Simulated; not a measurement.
A plane-wave DFT run (scalar-relativistic PAW potentials unless the input names others): input and command.

```yaml
crystal:
  lattice:
    - [5.4691587741, 0.0, 0.0]
    - [-2.7345793871, 4.7364304357, 0.0]
    - [0.0, 0.0, 2.5449172299]
  atoms:
    - { symbol: Al, position: [0.3333333333, 0.6666666667, 0.0] }
    - { symbol: Al, position: [0.6666666667, 0.3333333333, 0.0] }
    - { symbol: Ga, position: [0.0, 0.0, 0.0] }
    - { symbol: "N", position: [0.5, 0.0, 0.5] }
    - { symbol: "N", position: [0.5, 0.5, 0.5] }
    - { symbol: "N", position: [0.0, 0.5, 0.5] }
basis:
  ecutwfc: 420
kpoints:
  mp_grid: { grid: [12, 12, 12] }
hamiltonian:
  xc: pbe
scf:
  occupations: { method: gaussian, width: 0.1 }
  max_iter: 100
output:
  forces: true
  eigenvalues: true
  stress: true
total_charge: 6
```

```bash
dft run input.yaml --threads 1 --pin off --max-ram 2560MiB --backend cpu --events-out ev --progress --plain --runs-dir out
```

Abridged log:
```
Basis set: ecut = 420 eV, 1287 PW (Γ), exchange–correlation on 80×80×36 points (8 copies of the dense FFT grid, shifted against one another)
Bands: 20, of which v1, the nominal top of the filled ones, is band 14 counted from 1 (13 counted from 0)
Symmetry: 24 space group operations
k-points: 133 of 1728
SCF iter   1: F=—  HF=-6094.970626 eV  |F-HF|=—  |Δ(HF+E_count)|=         —  Δρ=3.94e-1  dr2=1.09e2  ethr=1.77e-3  ⟨swp⟩=6.3  Hψ=14906  notcnv=0
SCF iter   2: F=—  HF=-6066.422287 eV  |F-HF|=—  |Δ(HF+E_count)|=    2.85e1  Δρ=1.96e-1  dr2=3.13e1  ethr=1.77e-3  ⟨swp⟩=3.7  Hψ=8899  notcnv=0  defer=127
SCF iter   3: F=—  HF=-6055.596465 eV  |F-HF|=—  |Δ(HF+E_count)|=    1.08e1  Δρ=6.40e-2  dr2=7.25e0  ethr=1.77e-3  ⟨swp⟩=3.7  Hψ=8802  notcnv=0  defer=152
SCF iter   4: F=—  HF=-6053.477892 eV  |F-HF|=—  |Δ(HF+E_count)|=    2.12e0  Δρ=3.91e-2  dr2=1.48e0  ethr=1.77e-3  ⟨swp⟩=3.6  Hψ=6678  notcnv=0  defer=155
SCF iter   5: F=—  HF=-6053.428906 eV  |F-HF|=—  |Δ(HF+E_count)|=   4.90e-2  Δρ=4.21e-2  dr2=6.72e-1  ethr=1.77e-3  ⟨swp⟩=3.6  Hψ=5855  notcnv=0  defer=157
SCF iter   6: F=—  HF=-6053.333754 eV  |F-HF|=—  |Δ(HF+E_count)|=   9.52e-2  Δρ=4.73e-3  dr2=1.00e-2  ethr=1.77e-3  ⟨swp⟩=3.1  Hψ=5854  notcnv=0  defer=146
SCF iter   7: F=—  HF=-6053.340828 eV  |F-HF|=—  |Δ(HF+E_count)|=   7.07e-3  Δρ=1.59e-3  dr2=3.74e-3  ethr=3.59e-5  ⟨swp⟩=2.1  Hψ=4675  notcnv=0  defer=145
SCF iter   8: F=—  HF=-6053.340247 eV  |F-HF|=—  |Δ(HF+E_count)|=   5.81e-4  Δρ=6.35e-4  dr2=3.07e-4  ethr=1.34e-5  ⟨swp⟩=1.2  Hψ=2593  notcnv=0  defer=144
SCF iter   9: F=—  HF=-6053.340187 eV  |F-HF|=—  |Δ(HF+E_count)|=   6.02e-5  Δρ=8.50e-5  dr2=5.33e-6  ethr=1.10e-6  ⟨swp⟩=2.0  Hψ=3428  notcnv=0  defer=144
SCF iter  10: F=—  HF=-6053.340207 eV  |F-HF|=—  |Δ(HF+E_count)|=   2.00e-5  Δρ=1.61e-5  dr2=1.39e-7  ethr=1.90e-8  ⟨swp⟩=2.0  Hψ=4056  notcnv=0  defer=144
SCF iter  11: F=-6053.340207 eV  HF=-6053.340207 eV  |F-HF|=2.35e-9  |Δ(HF+E_count)|=   6.59e-8  Δρ=3.92e-6  dr2=9.23e-9  ethr=3.57e-10  ⟨swp⟩=10.1  Hψ=15428  notcnv=0
SCF 1 converged in 11 iterations: F = -6053.340207 eV  dr2 = 9.23e-9
SCF converged after 11 iterations
Free energy (F): -6053.340207 eV
Harris-Foulkes:  -6053.340207 eV  (|F-HF|=2.35e-9)
Internal energy: -6053.329992 eV  (E = F + TS)
E sigma→0 (E₀):  -6053.335100 eV
Entropy (-TS):   -0.010214 eV (-1.702 meV/atom)
Fermi energy:    5.778072 eV
--- Forces (eV/Å), atoms counted from 1 ---
  atom   1  Al     0.00000000     0.00000000     0.00000000
  atom   2  Al     0.00000000     0.00000000     0.00000000
  atom   3  Ga     0.00000000     0.00000000     0.00000000
  atom   4  N      0.00000000     0.00000000     0.00000000
  atom   5  N      0.00000000     0.00000000     0.00000000
  atom   6  N      0.00000000     0.00000000     0.00000000
--- Stress (GPa, compression-positive) ---
       63.239178       0.000000       0.000000
        0.000000      63.239178       0.000000
        0.000000       0.000000      88.209632
  P = ⅓ Tr σ = 71.5627 GPa (715.627 kbar)
```

**Question.** What is wrong with this input?

**Answer.** The fault is a net charge on a solid that should be neutral, 6 electrons a cell too few, offset by a uniform background, so that energy and pressure hang on that convention (total_charge: not typed → 6, the first being the value of the sound run). Setting it back cures it. The run converged all the same, with a total energy on another zero, pressure 71.56 GPa (with the neutralising background of the charged cell), largest force 0.000 eV/Å, no gap on the mesh, so convergence alone doesn't show that an input is right. A reference run on usual settings, whose relaxation ended at this geometry, converged, and the end of its own relaxation has pressure 0.01 GPa, largest force 0.000 eV/Å, no gap on the mesh.

Time: 28 s on 1 thread of Arm Neoverse N1, on a shared host, peak memory 0.42 GiB.